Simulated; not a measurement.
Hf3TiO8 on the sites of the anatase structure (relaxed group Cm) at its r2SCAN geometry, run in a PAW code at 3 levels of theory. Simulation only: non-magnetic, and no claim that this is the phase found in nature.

The PBE+SOC input:
```yaml
crystal:
  lattice:
    - [5.519896694, -1.9749454957, 0.0627433698]
    - [5.519896694, 1.9749454957, 0.0627433698]
    - [-2.873688752, 0.0, 7.3227118878]
  atoms:
    - { symbol: Ti, position: [0.0026838321, 0.0026838321, -0.0020864126] }
    - { symbol: Hf, position: [0.2438263935, 0.2438263935, 0.3699339411] }
    - { symbol: O, position: [0.4500234734, 0.4500234734, 0.4758963799] }
    - { symbol: O, position: [0.1980659309, 0.1980659309, 0.0963555929] }
    - { symbol: O, position: [0.0398316111, 0.0398316111, 0.2629732733] }
    - { symbol: O, position: [0.7921455668, 0.7921455668, 0.3969748701] }
    - { symbol: Hf, position: [-0.0028688128, -0.0028688128, 0.501160934] }
    - { symbol: Hf, position: [0.2576181042, 0.2576181042, 0.8801674427] }
    - { symbol: O, position: [0.4638819206, 0.4638819206, 0.9812529879] }
    - { symbol: O, position: [0.2002644484, 0.2002644484, 0.6030068054] }
    - { symbol: O, position: [0.0443105327, 0.0443105327, 0.7804200532] }
    - { symbol: O, position: [0.8102169992, 0.8102169992, 0.903944132] }
kpoints:
  mp_grid: { grid: [8, 8, 4] }
  band_path:
    path:
      - [0.0, 0.0, 0.0]
      - [-0.2866041405, 0.2866041405, 0.0]
      - [0.2866041405, 0.7133958595, 0.0]
      - [0.5, 0.5, 0.0]
      - [0.5, 0.5, -0.5]
      - [0.2683813778, 0.7316186222, -0.5]
      - [-0.2683813778, 0.2683813778, -0.5]
      - [0.0, 0.0, -0.5]
      - [0.0, 0.5, -0.5]
      - [0.0, 0.5, 0.0]
    npoints: 1
hamiltonian:
  xc: pbe
scf:
  occupations: { method: fixed }
  n_extra_bands: 14
magnetization:
  noncollinear: true
  spin_orbit: true
output:
  forces: true
  stress: true
  eigenvalues: true
```

Main results, then, where recorded, the levels near the gap in eV from the Fermi energy (columns number the bands from 0), one row a point of the path (Γ, C, C₂, Y₂, M₂, D, D₂, A, L₂, V₂):
```
Crystal: 12 atoms, lattice volume = 160.369 Å³
Symmetry: 2 space group operations + 2 with time reversal
Magnetic group: BNS 8.33 (UNI 40)
```
```
Basis set: ecut = 420 eV, 3157 PW (Γ)
k-points: 78 of 256 (time reversal used)
SCF converged after 13 iterations
Free energy (F): -54279.478443 eV
Fermi energy:    9.525674 eV
--- Forces (eV/Å), atoms counted from 1 ---
  atom   1  Ti    -0.02540      0.00000      0.00709
  atom   2  Hf    -0.01051      0.00000      0.00624
  atom   3  O       0.05702      0.00000      0.02478
  atom   4  O       0.05129      0.00000      0.00433
  atom   5  O     -0.08439      0.00000    -0.03899
  atom   6  O     -0.06199      0.00000    -0.02154
  atom   7  Hf      0.02492      0.00000      0.00009
  atom   8  Hf      0.00523      0.00000    -0.00800
  atom   9  O       0.08617      0.00000      0.03479
  atom  10  O       0.06680      0.00000      0.03959
  atom  11  O     -0.04375      0.00000    -0.02202
  atom  12  O     -0.06542      0.00000    -0.02631
--- Stress (GPa, compression-positive) ---
        4.447450       0.000000       0.127014
        0.000000       4.112288       0.000000
        0.127014       0.000000       4.168536
  P = ⅓ Tr σ = 4.2428 GPa (42.428 kbar)
```

With PBE+SOC the valence top lies at V₂ and the conduction bottom at Γ, 2.97 eV higher; the smallest vertical gap, at Y₂, is 3.12 eV.

Question: In the first input these blocks are replaced (the band path and keys that only write files left aside):
```yaml
hamiltonian:
  xc: r2scan
scf:
  occupations: { method: fixed }
  n_extra_bands: 7
```
(magnetization left out)
What comes out?

Answer:
```
Basis set: ecut = 500 eV, 4063 PW (Γ)
k-points: 78 of 256 (time reversal used)
SCF converged after 10 iterations
Free energy (F): -54275.076426 eV
Fermi energy:    9.128251 eV
--- Forces (eV/Å), atoms counted from 1 ---
  atom   1  Ti    -0.00435      0.00000      0.00220
  atom   2  Hf    -0.00072      0.00000      0.00389
  atom   3  O     -0.00135      0.00000      0.00201
  atom   4  O       0.00176      0.00000    -0.00064
  atom   5  O       0.00228      0.00000    -0.00381
  atom   6  O       0.00026      0.00000    -0.00034
  atom   7  Hf      0.00108      0.00000    -0.00127
  atom   8  Hf      0.00086      0.00000    -0.00412
  atom   9  O       0.00071      0.00000    -0.00089
  atom  10  O     -0.00108      0.00000      0.00314
  atom  11  O     -0.00076      0.00000    -0.00137
  atom  12  O       0.00132      0.00000      0.00121
--- Stress (GPa, compression-positive) ---
        0.008703       0.000000      -0.001996
        0.000000       0.011042       0.000000
       -0.002000       0.000000       0.011337
  P = ⅓ Tr σ = 0.0104 GPa (0.104 kbar)
```
```tsv
band_65	band_66	band_67	band_68	band_69	band_70	band_71
-0.624	-0.599	-0.378	-0.359	3.353	4.040	4.203
-0.738	-0.638	-0.576	-0.102	3.857	4.064	4.339
-0.738	-0.638	-0.576	-0.102	3.857	4.064	4.339
-0.676	-0.576	-0.120	-0.095	3.423	4.026	4.196
-0.566	-0.486	-0.420	-0.399	3.627	3.961	3.981
-0.630	-0.554	-0.401	-0.101	3.849	3.891	4.376
-0.630	-0.554	-0.401	-0.101	3.849	3.891	4.376
-0.600	-0.539	-0.481	-0.362	3.614	3.970	4.030
-0.705	-0.510	-0.364	-0.114	3.788	3.959	4.382
-0.686	-0.646	-0.313	0.000	3.848	4.103	4.364
```
The r2SCAN gap is indirect, 3.35 eV (V₂ to Γ), below the direct gap of 3.52 eV at Y₂. The mean stress is close to zero (0.01 GPa).

Question: Another run on the same cell gave
```
Basis set: ecut = 420 eV, 3157 PW (Γ)
k-points: 14 of 32 (time reversal used)
hybrid outer 1: dexx = +1.257e-1 eV, tail = 3.38e-3 eV
hybrid outer 2: dexx = +1.525e-5 eV, tail = 7.67e-7 eV, Δε = 1.18e-2 eV, ΔF = 9.97e-3 eV/Å
hybrid outer 3: dexx = +1.702e-8 eV, tail = 1.16e-8 eV, Δε = 1.62e-4 eV, ΔF = 2.42e-4 eV/Å
hybrid SCF converged: 3 outer / 18 inner (+4 warm-up)
Free energy (F): -54217.214664 eV
Fermi energy:    8.057118 eV
--- Forces (eV/Å), atoms counted from 1 ---
  atom   1  Ti      0.04019      0.00000    -0.01737
  atom   2  Hf      0.01034      0.00000      0.00890
  atom   3  O     -0.06285      0.00000    -0.02362
  atom   4  O     -0.19814      0.00000    -0.08032
  atom   5  O       0.09423      0.00000    -0.15004
  atom   6  O       0.06673      0.00000      0.02781
  atom   7  Hf    -0.02526      0.00000    -0.00612
  atom   8  Hf    -0.00098      0.00000    -0.00486
  atom   9  O     -0.01911      0.00000    -0.01155
  atom  10  O     -0.06740      0.00000    -0.02315
  atom  11  O     -0.06049      0.00000      0.19682
  atom  12  O       0.22273      0.00000      0.08348
--- Stress (GPa, compression-positive) ---
       -0.576483       0.000000      -0.107764
        0.000000      -0.118099       0.000000
       -0.107764       0.000000      -0.265424
  P = ⅓ Tr σ = -0.3200 GPa (-3.200 kbar)
```
```tsv
band_65	band_66	band_67	band_68	band_69	band_70	band_71
-0.665	-0.634	-0.376	-0.368	5.307	6.131	6.296
-0.776	-0.675	-0.596	-0.102	5.952	6.129	6.448
-0.776	-0.675	-0.596	-0.102	5.952	6.129	6.448
-0.717	-0.604	-0.105	-0.083	5.402	6.122	6.293
-0.600	-0.505	-0.425	-0.413	5.630	6.031	6.060
-0.663	-0.584	-0.416	-0.106	5.906	5.987	6.494
-0.663	-0.584	-0.416	-0.106	5.906	5.987	6.494
-0.633	-0.549	-0.497	-0.375	5.619	6.042	6.117
-0.743	-0.533	-0.378	-0.120	5.853	6.051	6.498
-0.726	-0.683	-0.324	0.000	5.941	6.185	6.471
```
Which level of theory and mesh gave it?

Answer: It is PBE0, judged by the exchange loop and the size of the gap (a near hybrid could fit too), on 4×4×2; the blocks that differ from the first input, but for the band path:
```yaml
kpoints:
  mp_grid: { grid: [4, 4, 2] }
hamiltonian:
  xc: pbe0
scf:
  occupations: { method: fixed }
  n_extra_bands: 7
```
(magnetization left out)
The PBE0 gap is indirect, 5.31 eV (V₂ to Γ), below the direct gap of 5.49 eV at Y₂. The mean pressure at these positions is -0.3 GPa, compression counted positive. The stress of a hybrid is loosely converged here.

The hybrids run on coarser meshes, which limits their stresses and small splittings of levels.

Totals of different functionals, or with and without spin-orbit coupling, can't be compared.

Only the levels marked +SOC include spin-orbit coupling.

The meshes of the hybrids are coarse, so their gaps aren't converged to the digits shown.

Run times: 6 timed runs behind this (inputs of 12 atoms) needed 22 s to 4.6 min of wall time each (median 80 s), on one NVIDIA H100 GPU, with 2 threads of AMD EPYC 7R13 (Zen 3). Of these: PBE band structure, 51 s; r2SCAN single point, 53 s; PBE0 single point, 1.8 min; r2SCAN relaxation, 2.2 min; PBE relaxation, 4.6 min. Each time covers all that its run computed. The hosts were shared with other jobs. The program was a development build.
